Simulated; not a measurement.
input.yaml

```yaml
crystal:
  lattice:
    - [2.4225525138, 0.0, 0.0]
    - [0.0, 2.4225525138, 0.0]
    - [0.0, 0.0, 2.4225525138]
  atoms:
    - { symbol: Cu, position: [0.0, 0.0, 0.0] }
hamiltonian:
  xc: blyp
  pseudopotentials:
    kind: paw
    paw:
      Cu: "pseudopotentials/Cu.paw"
basis:
  ecutwfc: 420
  fft_grid_basis: typed
kpoints:
  mp_grid: { grid: [14, 14, 14], shift: [0, 0, 0] }
magnetization:
  spin_polarized: false
scf:
  occupations: { method: fermi_dirac, width: 0.1 }
  lower_state_search: "off"
output:
  stress: true
```

and its output:

```
Engine: dft, aarch64-unknown-linux-gnu
Pseudopotentials: kind: paw
Pseudopotential: Cu, paw, valence charge 19, recommended cutoff 420 eV (normal) 
Functional definition: BLYP
  parameter beta = 0.0042
  parameter a = 0.04918
  parameter b = 0.132
  parameter c = 0.2533
  parameter d = 0.349
  exchange = b88_x(beta = beta)
  correlation = lyp_c(a = a, b = b, c = c, d = d)
Crystal: 1 atoms, lattice volume = 14.217 Å³
Basis set: ecut = 420 eV, 257 PW (Γ), exchange–correlation on 36×36×36 points (8 copies of the dense FFT grid, shifted against one another)
Bands: 14, of which v1, the nominal top of the filled ones, is band 10 counted from 1 (9 counted from 0)
Symmetry: 48 space group operations
Space group: Pm-3m (ITA 221), of the structure as read, at distance tolerance 2.4e-5 Å
k-points: 120 of 2744
Non-local potential: Cu, projectors of the file, l = 0: 3, l = 1: 2, l = 2: 3, l = 3: 1
PAW form: soft (Blöchl's): semilocal exchange-correlation on the pseudo side does not see the compensation charge
PAW frozen core: Cu, regenerated for the run's functional, and the local potential with it (the file was generated under x = pbe(κ = 0.804, μ = 0.2195149727645171), c = pbe(β = 0.06672455060314922))
PAW one-centre angular grid: Cu, 590 points (default); XC on 64 Gauss nodes
Initial density: superposition of atomic densities (neutral atoms: chi_scale 0, normalization atom), corrected by the library's trained network
Initial wavefunctions: pseudopotential atomic-orbital guess
Functional: x = b88, c = lyp
SCF iter   1: F=—  HF=-6633.868652 eV  |F-HF|=—  |Δ(HF+E_count)|=         —  Δρ=1.48e-2  dr2=2.63e-2  ethr=1.77e-3  ⟨swp⟩=5.4  Hψ=8436  notcnv=0
SCF iter   2: F=—  HF=-6633.865869 eV  |F-HF|=—  |Δ(HF+E_count)|=   2.78e-3  Δρ=8.40e-3  dr2=1.01e-2  ethr=1.38e-4  ⟨swp⟩=1.1  Hψ=2655  notcnv=0
SCF iter   3: F=—  HF=-6633.864321 eV  |F-HF|=—  |Δ(HF+E_count)|=   1.55e-3  Δρ=4.14e-3  dr2=2.00e-3  ethr=5.30e-5  ⟨swp⟩=1.0  Hψ=1649  notcnv=0
SCF iter   4: F=—  HF=-6633.863931 eV  |F-HF|=—  |Δ(HF+E_count)|=   3.90e-4  Δρ=4.12e-4  dr2=1.05e-5  ethr=1.05e-5  ⟨swp⟩=2.1  Hψ=2106  notcnv=0
SCF iter   5: F=—  HF=-6633.863963 eV  |F-HF|=—  |Δ(HF+E_count)|=   3.26e-5  Δρ=9.28e-5  dr2=8.50e-7  ethr=5.54e-8  ⟨swp⟩=2.0  Hψ=2348  notcnv=0
SCF iter   6: F=-6633.863963 eV  HF=-6633.863963 eV  |F-HF|=3.33e-10  |Δ(HF+E_count)|=   9.14e-8  Δρ=9.93e-6  dr2=9.07e-9  ethr=5.26e-10  ⟨swp⟩=4.0  Hψ=5426  notcnv=0
SCF 1 converged in 6 iterations: F = -6633.863963 eV  dr2 = 9.07e-9
SCF converged after 6 iterations
Free energy (F): -6633.863963 eV
Harris-Foulkes:  -6633.863963 eV  (|F-HF|=3.33e-10)
Internal energy: -6633.854834 eV  (E = F + TS)
E sigma→0 (E₀):  -6633.859399 eV
Entropy (-TS):   -0.009129 eV (-9.129 meV/atom)
Fermi energy:    13.435610 eV
--- Per-component energies (eV) ---
  E_band       = -414.087040
  E_kinetic    = 300.563350
  E_local      = -4492.609533  (includes V_loc(G=0)·N_el)
  E_nonlocal   = 387.238320
  E_hartree    = 1979.511519
  E_xc         = -87.597069
  E_vxc        = -112.587141  (∫ρ·V_xc dr)
  E_paw        = -1676.849810  (= ΣΔE_a)
  E_vpaw       = -455.706947  (= ΣTr[D̂ρ^β])
  E_aug_tail   = 0.000278  (compensation charges beyond the density's cutoff)
  E_ewald      = -3044.112359
  E_core_change = 0.000469  (= ΣΔE_core)
  E_smearing   = -0.009129  (= −TS)
  E_closure    = 0.000000  (closes the sum)
  Σ components = -6633.863963   (vs F -6633.863963, Δ=0.00e0)
--- Stress (GPa, compression-positive) ---
        3.775103      -0.000000       0.000000
       -0.000000       3.775103       0.000000
        0.000000       0.000000       3.775103
  P = ⅓ Tr σ = 3.7751 GPa (37.751 kbar)
```

The BLYP equation of state behind this needed 1.4 s on 2 threads of Arm Neoverse N1. The host was shared, so the time is rough. The program was a development build.
